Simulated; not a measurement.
**ZrSe2: band gap under strain**

How does strain move the band edges of ZrSe2 (CdI2 type), and do the functionals agree on it? States: -1.1 % biaxial strain in x and y, z held; -5.3 % strain along z alone.

Code: an electronic-structure code. PAW datasets, plane waves. The values are computed, spin-unpolarised, and not measurements.

## (1) The system as given

The unstrained cell was relaxed with r2SCAN+rVV10; in each strained cell the atoms were relaxed again with r2SCAN+rVV10. Names of k-points are those of the unstrained zone, where strain can split equivalent points. First state: -1.1 % biaxial strain in x and y, z held.

It is trigonal, P-3m1 (No. 164); a = 3.745 Å, c = 6.180 Å in the conventional setting, 25.02 Å³ an atom. Around Zr lie 6 Se at 2.68 Å; around Se lie 3 Zr at 2.68 Å.

Structure file:

```cif
data_structure
_symmetry_space_group_name_H-M 'P-3m1'
_symmetry_Int_Tables_number 164
_cell_length_a 3.7449
_cell_length_b 3.7449
_cell_length_c 6.1801
_cell_angle_alpha 90.000
_cell_angle_beta 90.000
_cell_angle_gamma 120.000
_cell_volume 75.06
loop_
_atom_site_label
_atom_site_type_symbol
_atom_site_symmetry_multiplicity
_atom_site_Wyckoff_symbol
_atom_site_fract_x
_atom_site_fract_y
_atom_site_fract_z
_atom_site_occupancy
Zr1 Zr 1 a 0.00000 0.00000 0.00000 1
Se1 Se 2 d 0.33333 0.66667 0.25678 1
```

## (2) -1.1 % biaxial strain in x and y, z held: PBE

input.yaml reads:

```yaml
crystal:
  lattice:
    - [3.7449278391, 0.0, 0.0]
    - [-1.8724639196, 3.243202644, 0.0]
    - [0.0, 0.0, 6.1800627021]
  atoms:
    - { symbol: Zr, position: [0.0, 0.0, 0.0] }
    - { symbol: Se, position: [0.3333333333, 0.6666666667, 0.2567758311] }
    - { symbol: Se, position: [0.6666666667, 0.3333333333, 0.7432241689] }
kpoints:
  mp_grid: { grid: [12, 12, 4] }
  band_path:
    path:
      - [0.0, 0.0, 0.0]
      - [0.5, 0.0, 0.0]
      - [0.3333333333, 0.3333333333, 0.0]
      - [0.0, 0.0, 0.5]
      - [0.5, 0.0, 0.5]
      - [0.3333333333, 0.3333333333, 0.5]
      - [0.05, 0.0, 0.0]
    npoints: 1
hamiltonian:
  xc: pbe
scf:
  occupations: { method: fermi_dirac, width: 0.02 }
  n_extra_bands: 4
output:
  forces: true
  stress: true
  eigenvalues: true
```

The program printed:

```text
Warning: RAYON_NUM_THREADS=4 ignored (pool sized by the plan → 4); use --threads N
scf.n_extra_bands = 4 over 22 filled bands (N_el = 44.0): the run solves 26 bands
Engine: dft, aarch64-unknown-linux-gnu
Pseudopotentials: kind: paw
Pseudopotential: Zr, paw, valence charge 12, recommended cutoff 420 eV (normal), Zr.paw
Pseudopotential: Se, paw, valence charge 16, recommended cutoff 420 eV (normal), Se.paw
Functional definition: PBE
  parameter kappa = 0.804
  parameter beta = 0.06672455060314922
  exchange = pbe_x(kappa = kappa, mu = beta*pi^2/3)
  correlation = pbe_c(beta = beta)
Crystal: 3 atoms, lattice volume = 75.060 Å³
Basis set: ecut = 420 eV, 1473 PW (Γ), exchange–correlation on 54×54×90 points (8 copies of the dense FFT grid, shifted against one another)
Bands: 26, of which v1, the nominal top of the filled ones, is band 22 counted from 1 (21 counted from 0)
Symmetry: 12 space group operations
Space group: P-3m1 (ITA 164), of the structure as read, at distance tolerance 4.2e-5 Å
k-points: 69 of 576
Non-local potential: Zr, projectors of the file, l = 0: 3, l = 1: 2, l = 2: 2, l = 3: 2
Non-local potential: Se, projectors of the file, l = 0: 2, l = 1: 2, l = 2: 3, l = 3: 1
PAW form: soft (Blöchl's): semilocal exchange-correlation on the pseudo side does not see the compensation charge
PAW one-centre angular grid: Zr, 590 points (default); XC on 64 Gauss nodes
PAW one-centre angular grid: Se, 590 points (default); XC on 64 Gauss nodes
Initial density: superposition of atomic densities (neutral atoms: chi_scale 0, normalization atom), corrected by the library's trained network
Initial wavefunctions: pseudopotential atomic-orbital guess
Functional: x = pbe(κ = 0.804, μ = 0.2195149727645171), c = pbe(β = 0.06672455060314922)
SCF iter   1: F=—  HF=-15126.029442 eV  |F-HF|=—  |Δ(HF+E_count)|=         —  Δρ=1.17e-3  dr2=9.24e-4  ethr=1.77e-3  ⟨swp⟩=6.1  Hψ=6839  notcnv=0
preconditioner: auto → Resta (q_TF=auto, 2.496 Å⁻¹)  ε∞=6.2  [insulator: Δε(μ)=0.207 eV  Ē_g=7.525 eV  σ=0.020 eV  W_gap=0.99  n_scr=22 (ndim 8)  ℏωp=17.1 eV  f_vac=0.050  D(μ)=0.01/eV (n_scr^D=0)  ε∞_Penn≈6.2]
SCF iter   2: F=—  HF=-15126.029701 eV  |F-HF|=—  |Δ(HF+E_count)|=   2.60e-4  Δρ=6.53e-4  dr2=1.79e-4  ethr=2.10e-6  ⟨swp⟩=2.2  Hψ=4102  notcnv=0
SCF iter   3: F=—  HF=-15126.029848 eV  |F-HF|=—  |Δ(HF+E_count)|=   1.47e-4  Δρ=2.63e-4  dr2=4.64e-5  ethr=4.06e-7  ⟨swp⟩=2.4  Hψ=3058  notcnv=0
SCF iter   4: F=—  HF=-15126.029881 eV  |F-HF|=—  |Δ(HF+E_count)|=   3.27e-5  Δρ=6.58e-5  dr2=4.44e-6  ethr=1.06e-7  ⟨swp⟩=2.0  Hψ=2344  notcnv=0
SCF iter   5: F=—  HF=-15126.029883 eV  |F-HF|=—  |Δ(HF+E_count)|=   2.53e-6  Δρ=1.77e-5  dr2=2.89e-7  ethr=1.01e-8  ⟨swp⟩=2.0  Hψ=2290  notcnv=0
SCF iter   6: F=-15126.029884 eV  HF=-15126.029884 eV  |F-HF|=1.89e-8  |Δ(HF+E_count)|=   2.54e-7  Δρ=6.34e-6  dr2=2.93e-8  ethr=2.27e-10  ⟨swp⟩=4.7  Hψ=6815  notcnv=0
SCF 1 converged in 6 iterations: F = -15126.029884 eV  dr2 = 2.93e-8
NSCF: frozen V_eff on 7 k-points
SCF converged after 6 iterations
Free energy (F): -15126.029884 eV
Harris-Foulkes:  -15126.029884 eV  (|F-HF|=1.89e-8)
Internal energy: -15126.029865 eV  (E = F + TS)
E sigma→0 (E₀):  -15126.029874 eV
Entropy (-TS):   -0.000018 eV (-0.006 meV/atom)
Fermi energy:    9.276595 eV
--- Per-component energies (eV) ---
  E_band       = -879.513614
  E_kinetic    = 571.161730
  E_local      = -5755.092318  (includes V_loc(G=0)·N_el)
  E_nonlocal   = -1114.027563
  E_hartree    = 2723.967431
  E_xc         = -371.585416
  E_vxc        = -389.194509  (∫ρ·V_xc dr)
  E_paw        = -6775.281551  (= ΣΔE_a)
  E_vpaw       = 359.699126  (= ΣTr[D̂ρ^β])
  E_aug_tail   = -0.001159  (compensation charges beyond the density's cutoff)
  E_ewald      = -4405.171020
  E_smearing   = -0.000018  (= −TS)
  E_closure    = 0.000000  (closes the sum)
  Σ components = -15126.029884   (vs F -15126.029884, Δ=0.00e0)
--- Forces (eV/Å), atoms counted from 1 ---
  atom   1  Zr    -0.00000000     0.00000000     0.00000000
  atom   2  Se     0.00000000     0.00000000     0.12616135
  atom   3  Se    -0.00000000    -0.00000000    -0.12616135
  max |Σ_I F_I| component: 4.63e-18 eV/Å
--- Stress (GPa, compression-positive) ---
        2.612768      -0.000000      -0.000000
       -0.000000       2.612768       0.000000
       -0.000000       0.000000       2.530454
  P = ⅓ Tr σ = 2.5853 GPa (25.853 kbar)
--- Band table (eV; the first three rows and the last of 69) ---
  k-point 0: bands = ["-40.2606", "-37.7896", "-37.7896", "-37.7893", "-37.7893", "-37.7848", "-37.7846", "-37.7805", "-37.7805", "-37.7805", "-37.7805", "-18.3192", "-18.1995", "-18.1995", "-4.1609", "-2.8773", "4.3007", "6.5417", "6.5417", "9.1390", "9.1804", "9.1804", "10.2482", "10.2482", "10.5802", "13.3966"]
  k-point 1: bands = ["-40.2606", "-37.7896", "-37.7896", "-37.7893", "-37.7893", "-37.7848", "-37.7846", "-37.7806", "-37.7806", "-37.7804", "-37.7804", "-18.3194", "-18.1995", "-18.1995", "-4.0364", "-3.0664", "4.7565", "6.5690", "6.5690", "8.0397", "9.0811", "9.0811", "10.2337", "10.2337", "10.9404", "13.6086"]
  k-point 2: bands = ["-40.2606", "-37.7897", "-37.7897", "-37.7892", "-37.7892", "-37.7847", "-37.7847", "-37.7806", "-37.7806", "-37.7804", "-37.7804", "-18.3196", "-18.1995", "-18.1995", "-3.8389", "-3.3256", "5.5220", "6.5976", "6.5976", "6.8951", "8.9853", "8.9853", "10.2185", "10.2185", "11.0706", "13.8331"]
  k-point 68: bands = ["-40.2472", "-37.7897", "-37.7895", "-37.7895", "-37.7861", "-37.7842", "-37.7842", "-37.7801", "-37.7801", "-37.7801", "-37.7799", "-18.3426", "-18.3426", "-18.2617", "-2.8965", "-2.8965", "5.3669", "5.3669", "5.7791", "6.6559", "7.0645", "7.0645", "11.0641", "11.3090", "11.3090", "14.1467"]
```

Wall time 3.6 s (4 threads of an Arm CPU, shared host); peak memory 0.44 GiB.

PBE gives an indirect gap of 0.20 eV, from Γ to L; the least direct gap is 1.07 eV.

Band energies at the special points (eV, zero at the top of v, the last band that the electrons fill by count):

| point | v−1 | v | c | c+1 |
| --- | --- | --- | --- | --- |
| Γ | 0.00 | 0.00 | 1.07 | 1.07 |
| M | -2.28 | -1.35 | 0.43 | 2.63 |
| K | -2.41 | -1.83 | 1.83 | 2.63 |
| A | -0.20 | -0.20 | 1.04 | 1.04 |
| L | -1.03 | -0.98 | 0.20 | 2.63 |
| H | -2.12 | -2.12 | 1.88 | 2.13 |

## (3) -1.1 % biaxial strain in x and y, z held: r2SCAN

Changes to input.yaml since step 2:

```diff
@@ -22,5 +22,5 @@
 hamiltonian:
-  xc: pbe
+  xc: r2scan
 scf:
-  occupations: { method: fermi_dirac, width: 0.02 }
+  occupations: { method: fixed }
   n_extra_bands: 4
```

The program printed, shortened:

```text
Warning: RAYON_NUM_THREADS=4 ignored (pool sized by the plan → 4); use --threads N
scf.n_extra_bands = 4 over 22 filled bands (N_el = 44.0): the run solves 26 bands
[...]
Pseudopotentials: kind: paw
Pseudopotential: Zr, paw, valence charge 12, recommended cutoff 500 eV (meta_gga), Zr.paw
Pseudopotential: Se, paw, valence charge 16, recommended cutoff 500 eV (meta_gga), Se.paw
Functional definition: r2SCAN
[...]
Crystal: 3 atoms, lattice volume = 75.060 Å³
Basis set: ecut = 500 eV, 1919 PW (Γ), exchange–correlation on 120×120×192 points (64 copies of the dense FFT grid, shifted against one another)
Bands: 26, of which v1, the nominal top of the filled ones, is band 22 counted from 1 (21 counted from 0)
Symmetry: 12 space group operations
Space group: P-3m1 (ITA 164), of the structure as read, at distance tolerance 4.2e-5 Å
k-points: 69 of 576
[...]
SCF iter   1: F=—  HF=-15155.997521 eV  |F-HF|=—  |Δ(HF+E_count)|=         —  Δρ=1.06e-2  dr2=2.48e-1  dr2_τ=2.31e-2  ethr=1.77e-3  ⟨swp⟩=4.3  Hψ=5943  notcnv=0  defer=68
[...]
SCF iter   7: F=-15155.987723 eV  HF=-15155.987723 eV  |F-HF|=2.15e-8  |Δ(HF+E_count)|=   2.03e-7  Δρ=5.32e-6  dr2=5.89e-8  dr2_τ=2.02e-9  ethr=2.27e-10  ⟨swp⟩=6.6  Hψ=8298  notcnv=0
[...]
NSCF: frozen V_eff on 7 k-points
SCF converged after 7 iterations
Free energy (F): -15155.987723 eV
[...]
E sigma→0 (E₀):  -15155.987723 eV
Fermi energy:    8.931801 eV
[...]
--- Forces (eV/Å), atoms counted from 1 ---
  atom   1  Zr     0.00000000    -0.00000000     0.00000000
  atom   2  Se     0.00000000     0.00000000    -0.03957568
  atom   3  Se    -0.00000000     0.00000000     0.03957568
[...]
--- Stress (GPa, compression-positive) ---
        2.658524      -0.000000      -0.000000
       -0.000000       2.658524       0.000000
       -0.000000       0.000000       1.171093
  P = ⅓ Tr σ = 2.1627 GPa (21.627 kbar)
--- Band table (eV; the first three rows and the last of 69) ---
[... band rows left out ...]
[...]
```

Wall time 8.2 s (4 threads of an Arm CPU, shared host); peak memory 0.64 GiB.

The r2SCAN gap is 0.51 eV and indirect (Γ to L), with 1.37 eV as the least direct one.

Stress along x, y, z: 2.66, 2.66, 1.17 GPa (compression positive).

(Part 1 of 2 ends here.)
